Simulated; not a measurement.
A simulated pattern of a form of SnGe7. Kinematic powder pattern with Cu Kα radiation (1.5418 Å), neutral-atom form factors and the Lorentz–polarisation factor, no thermal motion; peaks from 8° to 90° over 1 % of the strongest.

| 2θ (°) | d (Å) | I (%) |
| --- | --- | --- |
| 22.70 | 3.918 | 2.0 |
| 26.25 | 3.394 | 100 |
| 38.27 | 2.352 | 1.9 |
| 43.52 | 2.079 | 49 |
| 43.57 | 2.077 | 26 |
| 44.21 | 2.049 | 1.2 |
| 51.50 | 1.774 | 14 |
| 51.58 | 1.772 | 31 |
| 63.17 | 1.472 | 3.6 |
| 63.31 | 1.469 | 8.3 |
| 69.69 | 1.349 | 12 |
| 69.76 | 1.348 | 6.2 |
| 79.87 | 1.201 | 7.3 |
| 79.97 | 1.200 | 16 |
| 85.77 | 1.133 | 2.9 |
| 85.89 | 1.131 | 3.3 |
| 85.96 | 1.131 | 7.2 |

The cell is a computed one, relaxed with DFT PBE, scalar-relativistic, plane waves, PAW, from a structure search; it needn't be the ground state.

Question: Which cell and structure give it?

Answer: Space group P-4m2 (No. 115), tetragonal, a = 4.155 Å, c = 11.775 Å. Around Sn lie 4 Ge at 2.64 Å; around Ge on a site of symmetry 2mm lie 4 Ge at 2.51–2.52 Å; Ge on a second site of symmetry 2mm is surrounded by 4 Ge at 2.52 Å; Ge on a third site of symmetry 2mm is surrounded by 2 Ge at 2.51 Å and 2 Sn at 2.64 Å; Ge on a site of symmetry -4m2 has 4 Ge at 2.52 Å.

```cif
data_structure
_symmetry_space_group_name_H-M 'P-4m2'
_symmetry_Int_Tables_number 115
_cell_length_a 4.1547
_cell_length_b 4.1547
_cell_length_c 11.7747
_cell_angle_alpha 90.000
_cell_angle_beta 90.000
_cell_angle_gamma 90.000
_cell_volume 203.25
loop_
_atom_site_label
_atom_site_type_symbol
_atom_site_symmetry_multiplicity
_atom_site_Wyckoff_symbol
_atom_site_fract_x
_atom_site_fract_y
_atom_site_fract_z
_atom_site_occupancy
Sn1 Sn 1 a 0.00000 0.00000 0.00000 1
Ge1 Ge 2 f 0.50000 0.50000 0.74149 1
Ge2 Ge 2 g 0.00000 0.50000 0.62065 1
Ge3 Ge 2 g 0.50000 0.00000 0.86155 1
Ge4 Ge 1 d 0.00000 0.00000 0.50000 1
```

This is the computed cell; others can give like lines.

Cost: one of the runs behind this, the PBE cell relaxation (8 atoms in its input), took 4.3 min (wall time) on one thread of Intel Xeon at 2.7 GHz, with a peak memory of 0.75 GiB. Launch command: `dft run input.yaml --threads 1 --pin off --max-ram 2560MiB --backend cpu --events-out ev --progress --plain --runs-dir out`. The host was shared, so the time is rough. The program was a development build.
